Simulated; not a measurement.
All numbers below come from an electronic-structure code, DFT PBE, scalar-relativistic, plane waves, PAW. Settings: cutoff 420 eV, Γ-centred meshes spaced at most about 0.3 Å⁻¹, and about 0.25 Å⁻¹ or finer for metals (2π included), Gaussian smearing. No spin polarisation in the final relaxations.

Temperature and zero-point effects are left out. All come from trial cells, and lower structures may exist.

Question: Which of these relaxed structures of Si3Sn is the lowest in energy?
A.

Space group Cmmm (No. 65). a = 5.887 Å, b = 6.963 Å, c = 3.587 Å, α = 90.00°, β = 90.00°, γ = 90.00°
```json
{"atom": "Si", "site": "2a", "symmetry": "mmm", "x": "0.0000", "y": "0.0000", "z": "0.0000"}
{"atom": "Si", "site": "4f", "symmetry": "..2/m", "x": "0.2500", "y": "0.2500", "z": "0.5000"}
{"atom": "Sn", "site": "2b", "symmetry": "mmm", "x": "0.5000", "y": "0.0000", "z": "0.0000"}
```

B.

Space group P4/mmm (No. 123). a = 3.284 Å, b = 3.284 Å, c = 6.777 Å, α = 90.00°, β = 90.00°, γ = 90.00°
```csv
atom,site,symmetry,x,y,z
Si,1a,4/mmm,0.0000,0.0000,0.0000
Si,2h,4mm,0.5000,0.5000,0.1862
Sn,1b,4/mmm,0.0000,0.0000,0.5000
```

C.

Space group P-6m2 (No. 187). a = 3.569 Å, b = 3.569 Å, c = 7.139 Å, α = 90.00°, β = 90.00°, γ = 120.00°
```tsv
atom	site	symmetry	x	y	z
Si	2h	3m.	0.3333	0.6667	0.6954
Si	1f	-6m2	0.6667	0.3333	0.5000
Sn	1e	-6m2	0.6667	0.3333	0.0000
```

D.

Space group P4/mmm (No. 123). a = 3.903 Å, b = 3.903 Å, c = 4.895 Å, α = 90.00°, β = 90.00°, γ = 90.00°
```json
{"atom": "Si", "site": "2e", "symmetry": "mmm.", "x": "0.0000", "y": "0.5000", "z": "0.5000"}
{"atom": "Si", "site": "1c", "symmetry": "4/mmm", "x": "0.5000", "y": "0.5000", "z": "0.0000"}
{"atom": "Sn", "site": "1a", "symmetry": "4/mmm", "x": "0.0000", "y": "0.0000", "z": "0.0000"}
```

Answer: C. It has space group P-6m2 (No. 187); the next, B, with space group P4/mmm (No. 123), lies 60 meV/atom higher. Counting Si atoms around Sn (those within 1.25 times the shortest such distance or 1.15 times the sum of covalent radii; a plus sign parts nearer from farther groups; the shortest distance is added where it is long for a bond), the lowest has Sn 6+2 from 3.0 Å and the next has Sn 10 from 3.1 Å. Even the lowest lies +0.37 eV/atom against the elements.

Cells relaxed within their symmetry can be saddle points. Some types were kept out of the candidates beforehand, so the set may lack a known form.

Time and hardware: 4 of the runs behind this (PBE cell relaxation; inputs of 4 atoms) took 80 s to 6 min of wall time each, on one thread of Intel Xeon Platinum 8259CL (Skylake/Cascade Lake). Launch command: `dft run input.yaml --threads 1 --pin off --max-ram 2560MiB --backend cpu --events-out ev --progress --plain --runs-dir out`. The hosts were shared, and the program was a development build.
